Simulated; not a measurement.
## P₂O₅: the change of energy above lowest point and pressure with volume per atom

Results calculated with a development build, not measured. Equation of state of a cubic crystal from periodic Kohn-Sham density functional theory without spin; pressure corrected for the finite basis.

Cell of the first row (space group Pn-3m, No. 224):
```
CELL_PARAMETERS angstrom
4.96930 0.00000 0.00000
0.00000 4.96930 0.00000
0.00000 0.00000 4.96930
ATOMIC_POSITIONS crystal
P 0.00000 0.00000 0.00000
P 0.50000 0.50000 0.00000
P 0.50000 0.00000 0.50000
P 0.00000 0.50000 0.50000
O 0.50000 0.00000 0.00000
O 0.00000 0.50000 0.00000
O 0.00000 0.00000 0.50000
O 0.50000 0.50000 0.50000
O 0.75000 0.75000 0.25000
O 0.75000 0.25000 0.75000
O 0.25000 0.75000 0.75000
O 0.75000 0.25000 0.25000
O 0.25000 0.75000 0.25000
O 0.25000 0.25000 0.75000
```

Settings of every row: formula P2O5; structure type cubic X2O5; functional PBE; spin treatment none; k mesh 11x11x11; occupation method fermi-dirac; occupation width 0.061225619 eV; wave cutoff 420 eV; datasets soft-1 PAW; density cutoff ratio 4.

Limits: a cubic model structure, not a phase known at ambient conditions; modest k-mesh, values are not fully converged in k.

```
row  volume per atom (Å³)  energy above lowest point (meV/atom)  pressure (GPa)
  1                 8.765                                 16.38            9.92
  2                 8.951                                     ?               ?
  3                 9.138                                  1.67           2.949
  4                 9.325                                     0          -0.049
  5                 9.511                                  1.67          -2.764
  6                 9.697                                  6.33          -5.223
  7                 9.884                                 13.73          -7.453
```

Question: what energy above lowest point and pressure should row 2 give?

Worked fit of energy above lowest point. Take u = (V_r/V)^(2/3) − 1 with V_r = 9.418 Å³ an atom, which is twice the finite (Eulerian) strain; such expansions in the strain, on which the Birch-Murnaghan equation of state is built, carry the rest volume and the bulk modulus. The shown rows have u = 0.04907, 0.02032, 0.00664, -0.00653, -0.01927, -0.03168. Least squares give energy above lowest point = 0.447 − 127.42 × u + 9214.2 × u² meV/atom; a straight line predicts inner rows, each left out in turn, worse (root mean square 6.2 against 0.0093 meV/atom). The rows lie off it by 0.00, 0.01, -0.01, 0.00, 0.01, 0.00. Its lowest point lies at u = 0.0069, or V = 9.321 Å³ an atom, and the curvature there gives the bulk modulus at fixed shape and fractions, B = (4/9)(1 + u)² E″(u)/V = 143 GPa. The withheld row has u = 0.03449, so the fit gives 0.447 − 127.42 × (0.03449) + 9214.2 × (0.03449)² = 7.01 meV/atom.

The calculation gave 7 meV/atom. The fit lies 0.01 meV/atom (0.061 % of the column's range) above it, one unit of the last digit.

Worked fit of pressure. Take u = (V_r/V)^(2/3) − 1 with V_r = 9.418 Å³ an atom, which is twice the finite (Eulerian) strain; such expansions in the strain, on which the Birch-Murnaghan equation of state is built, carry the rest volume and the bulk modulus. The shown rows have u = 0.04907, 0.02032, 0.00664, -0.00653, -0.01927, -0.03168. Least squares give pressure = −1.4445 + 206.065 × u + 519.5 × u² GPa; a straight line predicts inner rows, each left out in turn, worse (root mean square 0.35 against 0.0079 GPa). The rows lie off it by 0.002, -0.008, 0.004, 0.004, -0.001, -0.002 (root mean square 0.0042 GPa). The pressure vanishes at u = 0.0069, or V = 9.321 Å³ an atom, and there the bulk modulus at fixed shape and fractions is B = −V dP/dV = (2/3)(1 + u) dP/du = 143 GPa. The withheld row has u = 0.03449, so the fit gives −1.4445 + 206.065 × (0.03449) + 519.5 × (0.03449)² = 6.281 GPa.

The calculation gave 6.26 GPa. The fit lies 0.021 GPa (0.12 % of the column's range) above it; its largest miss of a shown row is 0.008 GPa.
